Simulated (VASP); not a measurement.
# Si19O15 (an interface model) in VASP: further runs, part 2 of 2

VASP 6.6.1. Earlier steps stand in the parts before.

### 3 Core levels, PBE

Input file INCAR:

```
PREC = Accurate
ENCUT = 400
EDIFF = 1E-7
ISMEAR = 0
SIGMA = 0.02
LREAL = False
LASPH = True
NELM = 80
ALGO = Normal
ISIF = 2
LWAVE = False
LCHARG = False
GGA = PE
ICORELEVEL = 1
```

Input file KPOINTS:

```
regular mesh
0
Gamma
  1 1 1
```

Input file POSCAR:

```
Si19O15
1.0
    7.6799969400      0.0000352300      0.0068515500
    0.0000352300      7.6795939000     -0.0789777700
    0.0173134200     -3.8655216700     19.4891854700
Si O
38 30
Direct
    0.3279103400      0.2377303700      0.0250998800
    0.1709329600      0.7659116300      0.0197232600
    0.7291293000      0.2427706800      0.0057920900
    0.7856863000      0.7178535700      0.0081065800
    0.2509378100      0.5132896600      0.9386390900
    0.2465874400      0.0236059800      0.9273508900
    0.7487396100      0.4489364500      0.9321915400
    0.7650480600      0.9534853100      0.9405056400
    0.4984759300      0.4477038600      0.8653605300
    0.5071008600      0.9281282700      0.8694787800
    0.0017974500      0.4352757100      0.8652516800
    0.9954331200      0.9628122600      0.8583371900
    0.5029286600      0.6523039100      0.7915390500
    0.4924134600      0.1528522900      0.8010983400
    0.0050920500      0.6621046600      0.7992778300
    0.9892001300      0.1624827800      0.7852228900
    0.7604855800      0.6277524900      0.7251655300
    0.7288522800      0.1167650800      0.7226381300
    0.2454119600      0.6086149200      0.7247152700
    0.2545963700      0.1212912900      0.7240824600
    0.7465224200      0.8297287800      0.6480352900
    0.7462061500      0.3389420000      0.6591803800
    0.2479007600      0.8311261300      0.6604795200
    0.2520428100      0.3252213800      0.6474985800
    0.0125601000      0.8399046100      0.5864904600
    0.9850316200      0.2504935000      0.5864928300
    0.4824693800      0.7509492700      0.5856434300
    0.5138718300      0.3425979000      0.5840237600
    0.0188501800      0.2915567000      0.1225097000
    0.4868627000      0.7996969600      0.1216325200
    0.2476097000      0.5956491500      0.2108289500
    0.7481342100      0.0934448800      0.2077964900
    0.4991337900      0.3903045700      0.2971805800
    0.9979728400      0.8937148400      0.2975111900
    0.7485980600      0.6881079700      0.3853394100
    0.2482435300      0.1892618800      0.3854156600
    0.9993615200      0.4858237500      0.4733142700
    0.4979832900      0.9866406900      0.4729106700
    0.2759761700      0.4331614000      0.0109652900
    0.1282349700      0.9232121200      0.9795560200
    0.0843556000      0.4819673500      0.1692678500
    0.9085816600      0.1639267400      0.1646199200
    0.5880144000      0.9754037200      0.1654290200
    0.4103321900      0.6630906200      0.1680304300
    0.3426235500      0.4646694600      0.2548980900
    0.1541342100      0.7752197800      0.2543496700
    0.8448575400      0.9651497500      0.2526513100
    0.6510236800      0.2706393900      0.2515511100
    0.5965621600      0.5670839100      0.3411227100
    0.4046592900      0.2589216400      0.3416247800
    0.0925126200      0.0722371700      0.3417713100
    0.9021812800      0.7627191300      0.3417125900
    0.8412058900      0.5500745800      0.4283865600
    0.6543419100      0.8714785900      0.4279141600
    0.3385347800      0.0497878000      0.4283642400
    0.1577529800      0.3748262100      0.4280076600
    0.2035168300      0.2035857500      0.0891076300
    0.8830767900      0.3204993900      0.0622113200
    0.6317370500      0.7082239900      0.0653264900
    0.3147122200      0.8438503600      0.0793489100
    0.5365273900      0.2407143200      0.0457807200
    0.9760977400      0.7283683500      0.0498773600
    0.0631764200      0.6732325100      0.5221250300
    0.9357747800      0.3495961000      0.5221137900
    0.9998354000      0.0302031300      0.5580078900
    0.5657627600      0.1748044100      0.5201849300
    0.4320439400      0.8547804400      0.5229086700
    0.4955657800      0.5314481400      0.5549410500
```

Potentials or basis: VASP PAW PBE potentials, release 64 (Si, O).

Launch:

```bash
$ cat potpaw_PBE.64/Si/POTCAR potpaw_PBE.64/O/POTCAR > POTCAR
$ mpirun -np 1 vasp_std > vasp.out
```

OUTCAR:

```text
PREC = Accurate
   ENCUT = 400
   EDIFF = 1E-7
   ISMEAR = 0
   LREAL = False
   LASPH = True
   NELM = 80
   ISIF = 2
   GGA = PE

 ion  position               nearest neighbor table
   1  0.328  0.238  0.025-  39 1.63  57 1.65  61 1.65   6 2.36  29 3.03   5 3.04   3 3.11
   2  0.171  0.766  0.020-  40 1.61  60 1.64  62 1.66   5 2.34   4 2.99   6 3.02  30 3.14
   3  0.729  0.243  0.006-  58 1.66  61 1.68   8 2.35   7 2.37   1 3.11
   4  0.786  0.718  0.008-  59 1.65  62 1.68   7 2.31   8 2.47   2 2.99
   5  0.251  0.513  0.939-  39 1.69   2 2.34   9 2.38  11 2.41   1 3.04
   6  0.247  0.024  0.927-  40 1.68  10 2.35   1 2.36  12 2.36   2 3.02
   7  0.749  0.449  0.932-   4 2.31   9 2.34  11 2.34   3 2.37
   8  0.765  0.953  0.941-   3 2.35  12 2.42  10 2.42   4 2.47
   9  0.498  0.448  0.865-   7 2.34  13 2.36  14 2.36   5 2.38
  10  0.507  0.928  0.869-   6 2.35  13 2.35  14 2.41   8 2.42
  11  0.002  0.435  0.865-   7 2.34  16 2.36  15 2.38   5 2.41
  12  0.995  0.963  0.858-  16 2.32   6 2.36  15 2.37   8 2.42
[... 12 lines left out ...]
  25  0.013  0.840  0.586-  63 1.66  65 1.67  23 2.34  21 2.39
  26  0.985  0.250  0.586-  64 1.66  65 1.67  22 2.35  24 2.39
  27  0.482  0.751  0.586-  67 1.66  68 1.67  23 2.33  21 2.39  28 3.14
  28  0.514  0.343  0.584-  66 1.66  68 1.67  22 2.33  24 2.39  27 3.14  38 3.15
  29  0.019  0.292  0.123-  58 1.64  41 1.64  42 1.65  57 1.65   1 3.03
  30  0.487  0.800  0.122-  59 1.63  60 1.64  44 1.64  43 1.64   2 3.14
  31  0.248  0.596  0.211-  45 1.64  46 1.64  41 1.65  44 1.65
  32  0.748  0.093  0.208-  48 1.64  47 1.64  42 1.65  43 1.65
  33  0.499  0.390  0.297-  45 1.64  49 1.64  48 1.64  50 1.64
  34  0.998  0.894  0.298-  46 1.64  47 1.64  52 1.64  51 1.64
  35  0.749  0.688  0.385-  49 1.63  52 1.63  54 1.65  53 1.65
  36  0.248  0.189  0.385-  50 1.63  51 1.64  55 1.65  56 1.65
  37  0.999  0.486  0.473-  63 1.64  64 1.64  56 1.64  53 1.64
  38  0.498  0.987  0.473-  67 1.64  66 1.64  54 1.64  55 1.64  28 3.15
  39  0.276  0.433  0.011-   1 1.63   5 1.69
  40  0.128  0.923  0.980-   2 1.61   6 1.68
  41  0.084  0.482  0.169-  29 1.64  31 1.65
  42  0.909  0.164  0.165-  29 1.65  32 1.65
  43  0.588  0.975  0.165-  30 1.64  32 1.65
  44  0.410  0.663  0.168-  30 1.64  31 1.65
[... 22 lines left out ...]
  67  0.432  0.855  0.523-  38 1.64  27 1.66
  68  0.496  0.531  0.555-  28 1.67  27 1.67

  LATTYP: Found a triclinic cell.
 ALAT       =    10.8611601543
 B/A-ratio  =     0.7071067812
 C/A-ratio  =     2.5016667510
 COS(alpha) =     0.0012764544
 COS(beta)  =     0.4946948501
 COS(gamma) =     0.7071067811

  Lattice vectors:

 A1 = (  -7.6800321700,  -7.6796291300,   0.0721262200)
 A2 = (  -7.6799969400,  -0.0000352300,  -0.0068515500)
 A3 = (  -0.0174191100, -19.1732600300, -19.2522521600)

Analysis of symmetry for initial positions (statically):
=====================================================================
 Subroutine PRICEL returns:
 Original cell was already a primitive cell.

 Routine SETGRP: Setting up the symmetry group for a
 triclinic supercell.

 Subroutine GETGRP returns: Found  1 space group operations
 (whereof  1 operations were pure point group operations)
 out of a pool of  2 trial point group operations.

The static configuration has the point symmetry C_1 .

Analysis of symmetry for dynamics (positions and initial velocities):
=====================================================================
 Subroutine PRICEL returns:
 Original cell was already a primitive cell.
[... 203 lines left out ...]
   ions per type =              38  30
   NGX,Y,Z   is equivalent  to a cutoff of  10.82, 10.82, 11.71 a.u.
   NGXF,Y,Z  is equivalent  to a cutoff of  21.65, 21.65, 23.43 a.u.
 SYSTEM =  unknown system
   PREC   = accura    normal or accurate (medium, high low for compatibility)
   ISTART =      0    job   : 0-new  1-cont  2-samecut
   ICHARG =      2    charge: 1-file 2-atom 10-const
   ISPIN  =      1    spin polarized calculation?
   LNONCOLLINEAR =      F non collinear calculations
   LSORBIT =      F    spin-orbit coupling
   LASPH  =      T    aspherical Exc in radial PAW
   ENCUT  =  400.0 eV  29.40 Ry    5.42 a.u.  12.52 12.52 32.40*2*pi/ulx,y,z
   NELM   =     80;   NELMIN=  2; NELMDL= -5     # of ELM steps
   EDIFF  = 0.1E-06   stopping-criterion for ELM
   LREAL  =      F    real-space projection
   EDIFFG = 0.1E-05   stopping-criterion for IOM
   NSW    =      0    number of steps for IOM
   IBRION =     -1    ionic relax: 0-MD 1-quasi-New 2-CG
   NFREE  =      0    steps in history (QN), initial steepest desc. (CG)
   ISIF   =      2    stress and relaxation
   ISYM   =      2    0-nonsym 1-usesym 2-fastsym
   POTIM  = 0.5000    time-step for ionic-motion
   TEBEG  =    0.0;   TEEND  =   0.0 temperature during run
   PSTRESS=    0.0 pullay stress
   NELECT =     332.0000    total number of electrons
   NUPDOWN=      -1.0000    fix difference up-down
   EMIN   =  10.00;   EMAX   =-10.00  energy-range for DOS
   EFERMI =   0.00;   METHOD = LEGACY
   ISMEAR =     0;   SIGMA  =   0.02  broadening in eV -4-tet -1-fermi 0-gaus
   EFERMI_NEDOS =   21; number of points for ismear=-14 and -15
   IALGO  =     38    algorithm
   IMIX   =      4    mixing-type and parameters
     AMIX     =   0.40;   BMIX     =  1.00
     AMIX_MAG =   1.60;   BMIX_MAG =  1.00
  volume/ion in A,a.u.               =      16.87       113.84
  Fermi-wavevector in a.u.,A,eV,Ry     =   1.082893  2.046371 15.954972  1.172657
  Thomas-Fermi vector in A             =   2.218946
   LORBIT       =      0    0 simple, 1 ext, 2 COOP (PROOUT), +10 PAW based schemes
   GGA     = PE    functional components
   LHFCALC =     F    Hartree Fock is set to
   AEXX    =    0.0000 exact exchange contribution
   IVDW    =     0    specifies the selected vdW correction
   LEPSILON=     F    determine dielectric tensor
   LRPA    =     F    only Hartree local field effects (RPA)
 non-spin polarized calculation
 Gauss-broadening in eV      SIGMA  =   0.02
  energy-cutoff  :      400.00
  volume of cell :     1147.11
 maximum number of plane-waves:     20859
 NGX is ok and might be reduce to    50
   NGX = 25   NGY = 25   NGZ = 65

 number of electron     331.9999980 magnetization

 Free energy of the ion-electron system (eV)
  ---------------------------------------------------
  ext. energy  EPLUGINS =         0.00000000
  ---------------------------------------------------
  free energy    TOTEN  =      -463.32089939 eV

  energy without entropy =     -463.32089939  energy(sigma->0) =     -463.32089939

 the core state eigenenergies are
   1-  1s  -1777.5438  2s   -131.1521  2p    -87.1999
   2-  1s  -1777.4504  2s   -131.0837  2p    -87.1299
   3-  1s  -1777.3115  2s   -130.9375  2p    -86.9846
   4-  1s  -1777.2960  2s   -130.9262  2p    -86.9732
   5-  1s  -1776.4235  2s   -130.2793  2p    -86.3121
   6-  1s  -1776.1210  2s   -130.0482  2p    -86.0762
[... 60 lines left out ...]
  67-  1s   -502.7894
  68-  1s   -502.9112

 E-fermi :   3.8820     XC(G=0):  -8.6529

 val. band max:        3.7888675381   @ k =   0.0000   0.0000   0.0000
 cond. band min:       4.8364195401   @ k =   0.0000   0.0000   0.0000
 fundamental gap:      1.0475520019
 Fermi energy:         3.8820207124

 k-point     1 :       0.0000    0.0000    0.0000
  band No.  band energies     occupation
      1     -17.9444      2.00000
      2     -17.7271      2.00000
      3     -17.4345      2.00000
      4     -17.4318      2.00000
      5     -17.3795      2.00000
      6     -17.2605      2.00000
[... 193 lines left out ...]
    200       8.6452      0.00000
    201       8.7955      0.00000

------------------------ aborting loop because EDIFF is reached ----------------------------------------

  FORCE on cell =-STRESS in cart. coord.  units (eV):
  Direction    XX          YY          ZZ          XY          YZ          ZX
  --------------------------------------------------------------------------------------
  -------------------------------------------------------------------------------------
  Total      -21.1673721    -15.7423000    -26.1407101     -0.0943167     -0.2215861     -0.4501218
  in kB      -29.5645755    -21.9873499    -36.5108618     -0.1317327     -0.3094904     -0.6286874
  external PRESSURE =     -29.3542624 kB  Pullay stress =       0.0000000 kB

 VOLUME and BASIS-vectors are now :
 -----------------------------------------------------------------------------
  energy-cutoff  :      400.00
  volume of cell :     1147.11
      direct lattice vectors                 reciprocal lattice vectors
     7.679996940  0.000035230  0.006851550     0.130208489 -0.000001791 -0.000116027
     0.000035230  7.679593900 -0.078977770    -0.000023687  0.130481371  0.025879941
     0.017313420 -3.865521670 19.489185470    -0.000045872  0.000528762  0.051415424

 POSITION                                       TOTAL-FORCE (eV/Angst)
 -----------------------------------------------------------------------------------
      2.51879      1.72866      0.47265         0.059693     -0.046440      0.054038
      1.31313      5.80566      0.32507        -0.044076     -0.110654      0.143379
      5.59982      1.84202      0.09871        -0.044813     -0.088280     -0.137166
      6.03423      5.48152      0.10668         0.048708      0.106625     -0.171911
      1.94347      0.31354     18.25449         0.039257      0.078432     -0.328604
      1.90985     -3.40340     18.07314         0.261665      0.104687     -0.192141
[... 60 lines left out ...]
      3.32718      4.54307     10.12652        -0.119059      0.022849      0.049190
      3.81557      1.93619     10.77677        -0.029806     -0.003993      0.123227
 -----------------------------------------------------------------------------------
    total drift:                               -0.003435      0.002687     -0.001343

  FREE ENERGIE OF THE ION-ELECTRON SYSTEM (eV)
  ---------------------------------------------------
  free  energy   TOTEN  =      -463.3208993879 eV

  energy  without entropy=     -463.3208993879  energy(sigma->0) =     -463.32089939
```

Run time: 6.4 min. Hardware: 1 thread of Intel Xeon Platinum 8488C (Sapphire Rapids), shared host; peak memory 0.72 GiB.

Results:

* Free energy: -463.3209 eV
* Largest force: 0.431 eV/Å
* Band gap on the k mesh: 1.05 eV, direct

Forces on the atoms (eV/Å):
```
Si   0.060 -0.046  0.054
Si  -0.044 -0.111  0.143
Si  -0.045 -0.088 -0.137
Si   0.049  0.107 -0.172
Si   0.039  0.078 -0.329
Si   0.262  0.105 -0.192
Si  -0.032 -0.137 -0.050
Si  -0.025 -0.182  0.168
Si   0.048 -0.106 -0.180
Si  -0.120 -0.021 -0.014
Si  -0.062  0.193 -0.114
Si   0.148 -0.181 -0.270
Si   0.079 -0.051 -0.026
Si  -0.091  0.108  0.050
Si   0.006  0.113  0.058
Si  -0.007  0.031  0.044
Si  -0.101 -0.127  0.097
Si   0.091  0.107  0.063
Si   0.129  0.157  0.144
Si  -0.175 -0.153  0.121
Si   0.038  0.046 -0.068
Si   0.051 -0.028  0.211
Si  -0.015 -0.030  0.179
Si  -0.025 -0.046 -0.029
Si  -0.158  0.034  0.102
Si   0.130 -0.068  0.063
Si   0.150 -0.067  0.096
Si  -0.125  0.071  0.060
Si   0.029 -0.022 -0.001
Si  -0.007  0.007  0.026
Si  -0.005 -0.005 -0.001
Si   0.006  0.010 -0.004
Si  -0.001  0.001 -0.016
Si   0.002  0.005 -0.012
Si  -0.001 -0.005 -0.020
Si  -0.001 -0.003 -0.025
Si   0.000  0.018 -0.034
Si   0.001  0.009 -0.038
O   -0.072  0.044  0.041
O   -0.222  0.263 -0.259
O    0.005  0.009  0.002
O   -0.006  0.003 -0.008
O   -0.003 -0.008 -0.013
O    0.000  0.009 -0.007
O    0.005 -0.001  0.007
O    0.000  0.003  0.004
O    0.002 -0.005  0.006
O   -0.003  0.003  0.004
O    0.003  0.002  0.008
O    0.000 -0.003  0.008
O   -0.001  0.003  0.007
O   -0.002 -0.002  0.008
O    0.006  0.000  0.018
O   -0.009 -0.005  0.020
O    0.008  0.000  0.020
O   -0.009 -0.005  0.020
O   -0.019 -0.048  0.083
O    0.003  0.100 -0.088
O   -0.037 -0.079 -0.068
O   -0.009  0.084 -0.008
O   -0.061 -0.060 -0.093
O    0.132 -0.035 -0.096
O    0.126 -0.025  0.027
O   -0.128  0.019  0.048
O    0.028  0.013  0.149
O    0.133 -0.021  0.039
O   -0.119  0.023  0.049
O   -0.030 -0.004  0.123
```

Core levels (eV, on the scale of the bands):
| atom | levels |
| --- | --- |
| 1 Si | 1s -1777.5, 2s -131.2, 2p -87.2 |
| 2 Si | 1s -1777.5, 2s -131.1, 2p -87.1 |
| 3 Si | 1s -1777.3, 2s -130.9, 2p -87.0 |
| 4 Si | 1s -1777.3, 2s -130.9, 2p -87.0 |
| 5 Si | 1s -1776.4, 2s -130.3, 2p -86.3 |
| 6 Si | 1s -1776.1, 2s -130.0, 2p -86.1 |

Caveat: the cutoff is under 1.25 times the usual one of these potentials, so pressure, stress and relaxed cells hold a basis-set (Pulay) error.
